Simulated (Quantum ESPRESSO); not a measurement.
# ordered GaP(1-x)As(x) in the cubic cell, stepped through the share x of As, part 3 of 7

What law, if any, do the results for ordered GaP(1-x)As(x) in the cubic cell follow against the share x of As?

Quantum ESPRESSO 7.5; plane-wave DFT, LDA, GBRV ultrasoft pseudopotentials.

So far. Step 2 (Variable-cell relaxation, 0):  The last row is no step: it is a fresh SCF in the final cell with a new plane-wave basis, +2 meV from the row before.

## 4. Complex band structure, 0

Level of this step: complex band structure by pwcond; plane-wave DFT, LDA, GBRV ultrasoft pseudopotentials (Quantum ESPRESSO).

pwcond with ikind = 0 solves for the decaying states at each energy.

The input, m0.cbs.in:

```
&inputcond
  outdir = './out'
  prefixl = 'm0.scf'
  band_file = 'm0.cbs'
  ikind = 0
  ewind = 4.0
  epsproj = 1e-05
  nz1 = 7
  energy0 = 3.5
  denergy = -0.1
/
3
  0.00000000 0.00000000 1.00000000
  0.50000000 0.00000000 1.00000000
  0.50000000 0.50000000 1.00000000
46
```

Command:

```sh
OMP_NUM_THREADS=1 mpirun -n 4 pwcond.x -in m0.cbs.in > m0.cbs.out
```

Output:

```text
[banner, memory and clock lines left out]
Program PWCOND v.7.5 starts

          URL

     ./out/m0.scf.save/

     IMPORTANT: XC functional enforced from input :
     Exchange-correlation= PZ
                           (   1   1   0   0   0   0   0)
     Any further DFT definition will be discarded
     Please, verify this is what you really want

     Check: negative core charge=   -0.000001
     Reading collected, re-writing distributed wavefunctions

===== INPUT FILE containing the left lead =====

     GEOMETRY:

     lattice parameter (alat)  =      10.1861  a.u.
     the volume                =    1056.8747 (a.u.)^3
     the cross section         =     103.7566 (a.u.)^2
     l of the unit cell        =       1.0000 (alat)
     number of atoms/cell      =            8
     number of atomic types    =            2

     crystal axes: (cart. coord. in units of alat)
               a(1) = (  1.0000  0.0000  0.0000 )
               a(2) = (  0.0000  1.0000  0.0000 )
               a(3) = (  0.0000  0.0000  1.0000 )

   Cartesian axes

     site n.     atom                  positions (alat units)
          1        Ga     tau(  1)=(  0.0000  0.0000  1.0000  )
          2        Ga     tau(  2)=(  0.5000  0.5000  1.0000  )
          3        Ga     tau(  3)=(  0.5000  0.0000  0.5000  )
          4        Ga     tau(  4)=(  0.0000  0.5000  0.5000  )
          5        P      tau(  5)=(  0.2500  0.2500  0.2500  )
          6        P      tau(  6)=(  0.7500  0.7500  0.2500  )
          7        P      tau(  7)=(  0.7500  0.2500  0.7500  )
          8        P      tau(  8)=(  0.2500  0.7500  0.7500  )

     nr1s                      =           45
     nr2s                      =           45
     nr3s                      =           45
     nr1sx                     =           45
     nr2sx                     =           45
     nr3sx                     =           45
     nr1                       =           45
     nr2                       =           45
     nr3                       =           45
     nr1x                      =           45
     nr2x                      =           45
     nr3x                      =           45

 _______________________________
  Radii of nonlocal spheres:

     type       ibeta     ang. mom.          radius (alat units)
       Ga         1         0                    0.1789
       Ga         2         0                    0.1789
       Ga         3         1                    0.1789
       Ga         4         1                    0.1789
       Ga         5         2                    0.1789
       Ga         6         2                    0.1789
       P          1         0                    0.1477
       P          2         0                    0.1477
       P          3         1                    0.1477
       P          4         1                    0.1477
       P          5         2                    0.1477
       P          6         2                    0.1477
----- General information -----

----- Complex band structure calculation -----

     nrx                       =           45
     nry                       =           45
     nz1                       =            7

     energy0               =         3.5E+00
     denergy               =        -1.0E-01
     nenergy               =         46
     ecut2d                =         4.0E+01
     ewind                 =         4.0E+00
     epsproj               =         1.0E-05

     number of k_|| points=    3
                       cryst. coord.
        k(    1) = (   0.0000000   0.0000000), wk =   0.3333333
        k(    2) = (   0.5000000   0.0000000), wk =   0.3333333
        k(    3) = (   0.5000000   0.5000000), wk =   0.3333333
----- Information about left lead -----

     nocros                   =           36
     noins                    =          108
     norb                     =          180
     norbf                    =          180
     nrz                      =           45

      iorb      type   ibeta   ang. mom.   m       position (alat)
        1        1       1        0        1   taunew(   1)=(  0.0000  0.0000  0.0000)
        2        1       2        0        1   taunew(   2)=(  0.0000  0.0000  0.0000)
        3        1       3        1        1   taunew(   3)=(  0.0000  0.0000  0.0000)
        4        1       3        1        2   taunew(   4)=(  0.0000  0.0000  0.0000)
        5        1       3        1        3   taunew(   5)=(  0.0000  0.0000  0.0000)
        6        1       4        1        1   taunew(   6)=(  0.0000  0.0000  0.0000)
        7        1       4        1        2   taunew(   7)=(  0.0000  0.0000  0.0000)
        8        1       4        1        3   taunew(   8)=(  0.0000  0.0000  0.0000)
        9        1       5        2        1   taunew(   9)=(  0.0000  0.0000  0.0000)
       10        1       5        2        2   taunew(  10)=(  0.0000  0.0000  0.0000)
       11        1       5        2        3   taunew(  11)=(  0.0000  0.0000  0.0000)
       12        1       5        2        4   taunew(  12)=(  0.0000  0.0000  0.0000)
       13        1       5        2        5   taunew(  13)=(  0.0000  0.0000  0.0000)
       14        1       6        2        1   taunew(  14)=(  0.0000  0.0000  0.0000)
       15        1       6        2        2   taunew(  15)=(  0.0000  0.0000  0.0000)
       16        1       6        2        3   taunew(  16)=(  0.0000  0.0000  0.0000)
       17        1       6        2        4   taunew(  17)=(  0.0000  0.0000  0.0000)
       18        1       6        2        5   taunew(  18)=(  0.0000  0.0000  0.0000)
       19        1       1        0        1   taunew(  19)=(  0.5000  0.5000  0.0000)
       20        1       2        0        1   taunew(  20)=(  0.5000  0.5000  0.0000)
       21        1       3        1        1   taunew(  21)=(  0.5000  0.5000  0.0000)
       22        1       3        1        2   taunew(  22)=(  0.5000  0.5000  0.0000)
       23        1       3        1        3   taunew(  23)=(  0.5000  0.5000  0.0000)
       24        1       4        1        1   taunew(  24)=(  0.5000  0.5000  0.0000)
       25        1       4        1        2   taunew(  25)=(  0.5000  0.5000  0.0000)
       26        1       4        1        3   taunew(  26)=(  0.5000  0.5000  0.0000)
       27        1       5        2        1   taunew(  27)=(  0.5000  0.5000  0.0000)
       28        1       5        2        2   taunew(  28)=(  0.5000  0.5000  0.0000)
       29        1       5        2        3   taunew(  29)=(  0.5000  0.5000  0.0000)
       30        1       5        2        4   taunew(  30)=(  0.5000  0.5000  0.0000)
[...]
116        2       4        1        3   taunew( 116)=(  0.7500  0.2500  0.7500)
      117        2       5        2        1   taunew( 117)=(  0.7500  0.2500  0.7500)
      118        2       5        2        2   taunew( 118)=(  0.7500  0.2500  0.7500)
      119        2       5        2        3   taunew( 119)=(  0.7500  0.2500  0.7500)
      120        2       5        2        4   taunew( 120)=(  0.7500  0.2500  0.7500)
      121        2       5        2        5   taunew( 121)=(  0.7500  0.2500  0.7500)
      122        2       6        2        1   taunew( 122)=(  0.7500  0.2500  0.7500)
      123        2       6        2        2   taunew( 123)=(  0.7500  0.2500  0.7500)
      124        2       6        2        3   taunew( 124)=(  0.7500  0.2500  0.7500)
      125        2       6        2        4   taunew( 125)=(  0.7500  0.2500  0.7500)
      126        2       6        2        5   taunew( 126)=(  0.7500  0.2500  0.7500)
      127        2       1        0        1   taunew( 127)=(  0.2500  0.7500  0.7500)
      128        2       2        0        1   taunew( 128)=(  0.2500  0.7500  0.7500)
      129        2       3        1        1   taunew( 129)=(  0.2500  0.7500  0.7500)
      130        2       3        1        2   taunew( 130)=(  0.2500  0.7500  0.7500)
      131        2       3        1        3   taunew( 131)=(  0.2500  0.7500  0.7500)
      132        2       4        1        1   taunew( 132)=(  0.2500  0.7500  0.7500)
      133        2       4        1        2   taunew( 133)=(  0.2500  0.7500  0.7500)
      134        2       4        1        3   taunew( 134)=(  0.2500  0.7500  0.7500)
      135        2       5        2        1   taunew( 135)=(  0.2500  0.7500  0.7500)
      136        2       5        2        2   taunew( 136)=(  0.2500  0.7500  0.7500)
      137        2       5        2        3   taunew( 137)=(  0.2500  0.7500  0.7500)
      138        2       5        2        4   taunew( 138)=(  0.2500  0.7500  0.7500)
      139        2       5        2        5   taunew( 139)=(  0.2500  0.7500  0.7500)
      140        2       6        2        1   taunew( 140)=(  0.2500  0.7500  0.7500)
      141        2       6        2        2   taunew( 141)=(  0.2500  0.7500  0.7500)
      142        2       6        2        3   taunew( 142)=(  0.2500  0.7500  0.7500)
      143        2       6        2        4   taunew( 143)=(  0.2500  0.7500  0.7500)
      144        2       6        2        5   taunew( 144)=(  0.2500  0.7500  0.7500)
      145        1       1        0        1   taunew( 145)=(  0.0000  0.0000  1.0000)
      146        1       2        0        1   taunew( 146)=(  0.0000  0.0000  1.0000)
      147        1       3        1        1   taunew( 147)=(  0.0000  0.0000  1.0000)
      148        1       3        1        2   taunew( 148)=(  0.0000  0.0000  1.0000)
      149        1       3        1        3   taunew( 149)=(  0.0000  0.0000  1.0000)
      150        1       4        1        1   taunew( 150)=(  0.0000  0.0000  1.0000)
      151        1       4        1        2   taunew( 151)=(  0.0000  0.0000  1.0000)
      152        1       4        1        3   taunew( 152)=(  0.0000  0.0000  1.0000)
      153        1       5        2        1   taunew( 153)=(  0.0000  0.0000  1.0000)
      154        1       5        2        2   taunew( 154)=(  0.0000  0.0000  1.0000)
      155        1       5        2        3   taunew( 155)=(  0.0000  0.0000  1.0000)
      156        1       5        2        4   taunew( 156)=(  0.0000  0.0000  1.0000)
      157        1       5        2        5   taunew( 157)=(  0.0000  0.0000  1.0000)
      158        1       6        2        1   taunew( 158)=(  0.0000  0.0000  1.0000)
      159        1       6        2        2   taunew( 159)=(  0.0000  0.0000  1.0000)
      160        1       6        2        3   taunew( 160)=(  0.0000  0.0000  1.0000)
      161        1       6        2        4   taunew( 161)=(  0.0000  0.0000  1.0000)
      162        1       6        2        5   taunew( 162)=(  0.0000  0.0000  1.0000)
      163        1       1        0        1   taunew( 163)=(  0.5000  0.5000  1.0000)
      164        1       2        0        1   taunew( 164)=(  0.5000  0.5000  1.0000)
      165        1       3        1        1   taunew( 165)=(  0.5000  0.5000  1.0000)
      166        1       3        1        2   taunew( 166)=(  0.5000  0.5000  1.0000)
      167        1       3        1        3   taunew( 167)=(  0.5000  0.5000  1.0000)
      168        1       4        1        1   taunew( 168)=(  0.5000  0.5000  1.0000)
      169        1       4        1        2   taunew( 169)=(  0.5000  0.5000  1.0000)
      170        1       4        1        3   taunew( 170)=(  0.5000  0.5000  1.0000)
      171        1       5        2        1   taunew( 171)=(  0.5000  0.5000  1.0000)
      172        1       5        2        2   taunew( 172)=(  0.5000  0.5000  1.0000)
      173        1       5        2        3   taunew( 173)=(  0.5000  0.5000  1.0000)
      174        1       5        2        4   taunew( 174)=(  0.5000  0.5000  1.0000)
      175        1       5        2        5   taunew( 175)=(  0.5000  0.5000  1.0000)
      176        1       6        2        1   taunew( 176)=(  0.5000  0.5000  1.0000)
      177        1       6        2        2   taunew( 177)=(  0.5000  0.5000  1.0000)
      178        1       6        2        3   taunew( 178)=(  0.5000  0.5000  1.0000)
      179        1       6        2        4   taunew( 179)=(  0.5000  0.5000  1.0000)
      180        1       6        2        5   taunew( 180)=(  0.5000  0.5000  1.0000)
 ngper, shell number =          333          46
 ngper, n2d =          333         333
---  E-Ef =    3.5000000  k =    0.0000000   0.0000000
---  ie =          1  ik =          1
 Nchannels of the left tip =            7
 Right moving states:
   k1(2pi/a)   k2(2pi/a)   E-Ef (eV)
  -0.1526943  -0.0000000   3.5000000
   0.2616370   0.0000000   3.5000000
   0.3264042   0.0000000   3.5000000
   0.3264094   0.0000000   3.5000000
   0.3504555   0.0000000   3.5000000
   0.3504555   0.0000000   3.5000000
   0.4706646   0.0000000   3.5000000
 Left moving states:
   k1(2pi/a)   k2(2pi/a)   E-Ef (eV)
   0.1526943  -0.0000000   3.5000000
  -0.2616370   0.0000000   3.5000000
  -0.3264042   0.0000000   3.5000000
  -0.3264094  -0.0000000   3.5000000
  -0.3504555   0.0000000   3.5000000
  -0.3504555   0.0000000   3.5000000
  -0.4706646   0.0000000   3.5000000

---  E-Ef =    3.4000000  k =    0.0000000   0.0000000
---  ie =          2  ik =          1
 Nchannels of the left tip =            7
 Right moving states:
   k1(2pi/a)   k2(2pi/a)   E-Ef (eV)
  -0.1894096  -0.0000000   3.4000000
   0.2360868   0.0000000   3.4000000
   0.3156750   0.0000000   3.4000000
   0.3156802   0.0000000   3.4000000
   0.3398441   0.0000000   3.4000000
   0.3398441   0.0000000   3.4000000
   0.4512343   0.0000000   3.4000000
 Left moving states:
   k1(2pi/a)   k2(2pi/a)   E-Ef (eV)
   0.1894096  -0.0000000   3.4000000
  -0.2360868   0.0000000   3.4000000
  -0.3156750   0.0000000   3.4000000
  -0.3156802  -0.0000000   3.4000000
  -0.3398441   0.0000000   3.4000000
  -0.3398441   0.0000000   3.4000000
  -0.4512343   0.0000000   3.4000000
[... further energies and points left out ...]
---  E-Ef =   -0.9000000  k =    0.5000000   0.5000000
---  ie =         45  ik =          3
 Nchannels of the left tip =            0
 Right moving states:
   k1(2pi/a)   k2(2pi/a)   E-Ef (eV)
 Left moving states:
   k1(2pi/a)   k2(2pi/a)   E-Ef (eV)

---  E-Ef =   -1.0000000  k =    0.5000000   0.5000000
---  ie =         46  ik =          3
 Nchannels of the left tip =            0
 Right moving states:
   k1(2pi/a)   k2(2pi/a)   E-Ef (eV)
 Left moving states:
   k1(2pi/a)   k2(2pi/a)   E-Ef (eV)

Note: The following floating-point exceptions are signalling: IEEE_UNDERFLOW_FLAG
Note: The following floating-point exceptions are signalling: IEEE_UNDERFLOW_FLAG
Note: The following floating-point exceptions are signalling: IEEE_UNDERFLOW_FLAG
Note: The following floating-point exceptions are signalling: IEEE_UNDERFLOW_FLAG
```

Wall time 25 min (4 MPI ranks of Arm Neoverse V1, shared host); peak memory 0.66 GiB; 1.6 h of CPU time.

K across = (0, 0) in the cell's reciprocal vectors; values within 0.0025 1/Å of each other count once, columns are sorted by size at each energy, a dash where no further value was kept. The Im kz of the slowest decaying states by energy, zero at the highest filled level of the SCF mesh:

```csv
energy (eV),decay 1 (Å⁻¹),decay 2 (Å⁻¹),decay 3 (Å⁻¹)
-1.00,0.295,0.764,1.58
-0.80,0.293,0.731,1.56
-0.70,0.291,0.294,0.714
-0.50,0.285,0.291,0.679
-0.40,0.282,0.288,0.66
-0.20,0.273,0.282,0.623
-0.10,0.268,0.277,0.603
0.00,0.007,0.262,0.273
0.10,0.053,0.095,0.256
0.20,0.072,0.132,0.249
0.40,0.096,0.179,0.232
0.60,0.109,0.21,0.232
0.70,0.113,0.201,0.222
0.90,0.117,0.174,0.202
1.00,0.117,0.159,0.189
1.20,0.113,0.118,0.16
1.30,0.09,0.108,0.142
1.50,0.069,0.093,0.27
1.60,0.051,0.084,0.272
1.80,0.047,0.273,1.37
1.90,0.272,1.37,1.62
2.10,0.268,1.35,1.60
2.30,0.262,1.33,1.57
2.40,0.257,1.33,1.56
2.60,0.246,1.31,1.54
2.70,0.239,1.30,1.53
2.90,0.223,1.29,1.51
3.00,0.028,0.213,1.28
3.20,0.045,0.188,1.26
3.30,0.034,0.173,1.25
3.50,0.136,1.24,1.44
```

K across = (1/2, 0) in the cell's reciprocal vectors; values within 0.0025 1/Å of each other count once, columns are sorted by size at each energy, a dash where no further value was kept. Table of Im kz of the slowest decaying states by energy, zero at the highest filled level of the SCF mesh:

```csv
energy (eV),decay 1 (Å⁻¹),decay 2 (Å⁻¹),decay 3 (Å⁻¹)
-1.00,0.136,0.212,0.713
-0.90,0.171,0.22,0.7
-0.80,0.198,0.226,0.687
-0.60,0.237,0.663,1.33
-0.50,0.24,0.253,0.652
-0.40,0.243,0.266,0.641
-0.30,0.245,0.278,0.63
-0.10,0.247,0.295,0.61
0.00,0.247,0.302,0.6
0.10,0.246,0.308,0.59
0.20,0.245,0.313,0.581
0.30,0.243,0.317,0.572
0.50,0.237,0.322,0.554
0.60,0.232,0.323,0.545
0.70,0.228,0.323,0.536
0.80,0.222,0.323,0.527
0.90,0.216,0.322,0.519
1.10,0.201,0.318,0.501
1.20,0.192,0.315,0.492
1.30,0.182,0.311,0.483
1.40,0.171,0.307,0.474
1.60,0.143,0.296,0.455
1.70,0.126,0.29,0.445
1.80,0.105,0.282,0.435
1.90,0.076,0.274,0.425
2.00,0.02,0.265,0.414
2.20,0.244,0.391,0.975
2.30,0.232,0.379,0.96
2.40,0.219,0.367,0.944
2.50,0.203,0.354,0.929
2.60,0.186,0.34,0.913
2.80,0.14,0.309,0.88
2.90,0.109,0.292,0.863
3.00,0.059,0.274,0.846
3.10,0.254,0.828,1.34
3.30,0.205,0.792,1.32
3.40,0.174,0.772,1.31
3.50,0.135,0.753,1.30
```

K across = (1/2, 1/2) in the cell's reciprocal vectors; values within 0.0025 1/Å of each other count once, columns are sorted by size at each energy, a dash where no further value was kept. Im kz of the slowest decaying states against energy, zero at the highest filled level of the SCF mesh:

```csv
energy (eV),decay 1 (Å⁻¹),decay 2 (Å⁻¹),decay 3 (Å⁻¹)
-1.00,0.088,0.401,1.07
-0.80,0.123,0.502,1.04
-0.60,0.145,0.556,1.02
-0.40,0.161,0.588,0.991
-0.10,0.174,0.617,0.951
0.00,0.177,0.623,0.938
0.10,0.179,0.627,0.925
0.30,0.179,0.633,0.897
0.50,0.176,0.635,0.869
0.70,0.169,0.634,0.841
0.90,0.158,0.631,0.812
1.10,0.14,0.625,0.781
1.40,0.095,0.613,0.734
1.60,0.602,0.701,1.71
1.80,0.59,0.666,1.70
2.00,0.576,0.629,1.68
2.20,0.56,0.59,1.66
2.40,0.543,0.547,1.65
2.60,0.499,0.523,1.63
2.90,0.408,0.491,1.60
3.10,0.056,0.308,0.466
3.30,0.234,0.439,1.57
3.50,0.24,0.408,1.55
```

[end of part 3 of 7]

[Logs are printed without paths, hosts, clocks, repeated set-up lines and the standing remarks that a program may print on its own settings, such as how far it seeks lower states.]

[Hosts, paths, dates, database ids (printed as entryN), source tags and the programs' standing remarks are cut or masked in the printed files.]

[Maps of the electrostatic potential energy from the unnamed code leave out the sawtooth potential of an applied field or a dipole correction, so their vacuum need not be flat; planar profiles and work functions include it.]
